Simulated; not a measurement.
A crystal relaxed with r2SCAN in a PAW code has space group P3m1 (No. 156) and a = 3.610 Å, c = 8.844 Å.

```
atom  site       x       y       z
  Xx    1a  0.0000  0.0000  0.9964
  Sb    1b  0.3333  0.6667  0.3286
  Sb    1c  0.6667  0.3333  0.6736
   B    1b  0.3333  0.6667  0.0707
   B    1c  0.6667  0.3333  0.4176
   B    1a  0.0000  0.0000  0.7631
```

With r2SCAN the valence top lies at Γ and the conduction bottom at k = (0, 0.406, 0.195), 0.84 eV higher; the smallest vertical gap, at Γ, is 1.19 eV. With HSE06 the valence top lies at Γ and the conduction bottom at k = (0, 0.406, 0.195), 1.25 eV higher; the smallest vertical gap, at Γ, is 1.74 eV. Meshes: r2SCAN 12×12×4, HSE06 6×6×2. r2SCAN's ε∞ is 10.5 along x and y, 10.4 along z.

**Question.** Which element is Xx?
A. P
B. Bi
C. N
D. As

**Answer.** D. Xx is As: an ordered 6-atom cell of B3Sb2As on the zincblende lattice (P3m1). As is surrounded by 4 B at 2.06–2.19 Å; Sb is surrounded by 4 B at 2.23–2.28 Å; Sb is surrounded by 4 B at 2.23–2.26 Å; B is surrounded by 3 As at 2.19 Å and 1 Sb at 2.28 Å; B is surrounded by 4 Sb at 2.23–2.26 Å; B is surrounded by 1 As at 2.06 Å and 3 Sb at 2.23 Å.

All values are calculated for a non-magnetic cell, which may be hypothetical.

Spin-orbit coupling is left out, which matters wherever the heavy atoms make up the band edges.

Where an edge lies off the special points, it is a point of the mesh or the k point where a search put PBE's edge or least direct gap, reused for the other functionals, whose own edges may lie a little apart.

Coordinates of k points refer to the reciprocal vectors of the primitive cell of the runs.

The meshes of the hybrids are coarse, so their gaps aren't converged to the digits shown.

Run times: 7 timed runs behind this (inputs of 6 atoms) took 3 s to 1.7 min of wall time each (median 15 s), on 4 threads of AMD EPYC 9R45 (Zen 5). Of these: PBE band structure, 3 s; r2SCAN single point, 4.1 s; PBE relaxation, 11 s; r2SCAN relaxation, 15 s; HSE06 single point, 29 s. Launch command: `dft run input.yaml --threads 4 --pin off --max-ram 6451MiB --backend cpu --events-out ev --progress --plain --runs-dir out`. The times give a sense of scale, and aren't a controlled comparison. The hosts were shared with other jobs. The program was a development build.
